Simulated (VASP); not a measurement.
# NaCl: band gap with a hybrid functional, by functional

NaCl, Fm-3m (no. 225), 2 atoms in the cell.

| Functional | Gap, path and mesh (eV) | Direct gap, path and mesh (eV) | Gap on the mesh (eV) | Direct gap at Γ (eV) |
|---|---|---|---|---|
| hybrid, GGA = PE LMODELHF = True AEXX = 0.1 BEXX = 1.0 HFSCREEN = 0.6 | 8.22 | 8.22 | 8.22 | 8.22 |
| hybrid, GGA = PE LMODELHF = True AEXX = 0.1 BEXX = 1.0 HFSCREEN = 0.9 | 7.13 | 7.13 | 7.13 | 7.13 |
| hybrid, GGA = PE LMODELHF = True AEXX = 0.1 BEXX = 1.0 HFSCREEN = 1.2 | 6.56 | 6.56 | 6.56 | 6.56 |
| hybrid, GGA = PE LMODELHF = True AEXX = 0.1 BEXX = 1.0 HFSCREEN = 1.6 | 6.21 | 6.21 | 6.21 | 6.21 |
| hybrid, GGA = PE LMODELHF = True AEXX = 0.1 BEXX = 1.0 HFSCREEN = 2.2 | 6.04 | 6.04 | 6.04 | 6.04 |

## Input of the first row

INCAR.step1:
```
PREC = Accurate ; ENCUT = 450
EDIFF = 1E-5 ; ISMEAR = 0
SIGMA = 0.02 ; LREAL = F
LASPH = T ; GGA_COMPAT = F
ALGO = Normal ; NELM = 150
ISIF = 2 ; LWAVE = T
LCHARG = F ; GGA = PE
NBANDS = 14 ; KPAR = 4
```

INCAR.step2, as INCAR.step1 but for:
```
- EDIFF = 1E-5
- LWAVE = T
+ EDIFF = 1E-6
+ LWAVE = F
+ ISTART = 1
+ LHFCALC = T
+ LMODELHF = T
+ AEXX = 0.1
+ BEXX = 1.0
+ HFSCREEN = 0.6
+ PRECFOCK = Fast
+ HFRCUT = -1
```

KPOINTS:
```
k-points
0
Gamma
  6 6 6
```

KPOINTS_OPT:
```
path GXWKGLUWLK,UX
4
line-mode
reciprocal
 0.0000000000  0.0000000000  0.0000000000  G
 0.5000000000  0.0000000000  0.5000000000  X

 0.5000000000  0.0000000000  0.5000000000  X
 0.5000000000  0.2500000000  0.7500000000  W

 0.5000000000  0.2500000000  0.7500000000  W
 0.3750000000  0.3750000000  0.7500000000  K

 0.3750000000  0.3750000000  0.7500000000  K
 0.0000000000  0.0000000000  0.0000000000  G

 0.0000000000  0.0000000000  0.0000000000  G
 0.5000000000  0.5000000000  0.5000000000  L

 0.5000000000  0.5000000000  0.5000000000  L
 0.6250000000  0.2500000000  0.6250000000  U

 0.6250000000  0.2500000000  0.6250000000  U
 0.5000000000  0.2500000000  0.7500000000  W

 0.5000000000  0.2500000000  0.7500000000  W
 0.5000000000  0.5000000000  0.5000000000  L

 0.5000000000  0.5000000000  0.5000000000  L
 0.3750000000  0.3750000000  0.7500000000  K

 0.6250000000  0.2500000000  0.6250000000  U
 0.5000000000  0.0000000000  0.5000000000  X
```

POSCAR:
```
NaCl
1.0
    0.0000000000      2.7940632177      2.7940632177
    2.7940632177      0.0000000000      2.7940632177
    2.7940632177      2.7940632177      0.0000000000
Cl Na
1 1
Direct
    0.5000000000      0.5000000000      0.5000000000
    0.0000000000      0.0000000000      0.0000000000
```

Commands (each step's output is kept before the next begins):
```
cat potpaw_PBE.64/Cl/POTCAR potpaw_PBE.64/Na_pv/POTCAR > POTCAR
cp INCAR.step1 INCAR
mpirun -np 4 vasp_std > vasp.out
cp INCAR.step2 INCAR
mpirun -np 4 vasp_std > vasp.out
```

Changes of the last row against the first:
```
(step 2)
- HFSCREEN = 0.6
+ HFSCREEN = 2.2
```

VASP 6.6.1 took 177 s on 4 cores (Intel Xeon 6975P-C (Granite Rapids)), a shared host.
